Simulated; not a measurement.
All numbers below come from an electronic-structure code, DFT PBE, scalar-relativistic, plane waves, PAW. All cells share a 420 eV cutoff and Γ-centred k meshes spaced at most about 0.3 Å⁻¹ (about 0.25 or finer for metals, 2π included). No spin polarisation in the final relaxations.

Temperature and zero-point effects are left out. All come from trial cells, and lower structures may exist.

Question: Order these relaxed structures of Al₂BSb₃ by energy, lowest first, with the energy over the lowest of them.
1.

```
Al B Sb
1.0
    -2.07236    2.07236    9.07985
     2.07236   -2.07236    9.07985
     2.07236    2.07236   -9.07985
Al B Sb
2 1 3
Direct
  0.65991 0.65991 0.00000
  0.34009 0.34009 0.00000
  0.00000 0.00000 0.00000
  0.56868 0.06868 0.50000
  0.25000 0.75000 0.50000
  0.93132 0.43132 0.50000
```

2.

```
Al B Sb
1.0
     4.17667    0.00000    0.00000
    -2.08834    3.61711    0.00000
     0.00000    0.00000   10.41738
Al B Sb
2 1 3
Direct
  0.00000 0.00000 0.01202
  0.33333 0.66667 0.65691
  0.66667 0.33333 0.33787
  0.33333 0.66667 0.91361
  0.66667 0.33333 0.55850
  0.00000 0.00000 0.27108
```

Answer: 1 (0 meV/atom), 2 (17 meV/atom). Forms: 1 Al and B ordered on zinc blende sites, I-4m2; 2 Al and B ordered on zinc blende sites, P3m1. Counting Sb atoms around Al and B (those within 1.25 times the shortest such distance or 1.15 times the sum of covalent radii; a plus sign parts nearer from farther groups): cell 1 has Al 4, B 4; cell 2 has Al 4, B 1+3. Even the lowest lies +0.16 eV/atom against the elements.

Spin–orbit coupling, which can matter for Sb, is left out. Cells relaxed within their symmetry can be saddle points. Some candidate types were left out of the draw beforehand, so a known form may be missing.

Of two of the runs behind this (PBE cell relaxation; inputs of 6 atoms), the shorter took 4.5 min of wall time and the longer 8.1 min, on one thread of Arm Neoverse V1. Launch command: `dft run input.yaml --threads 1 --pin off --max-ram 2560MiB --backend cpu --events-out ev --progress --plain --runs-dir out`. The hosts were shared, and the program was a development build.
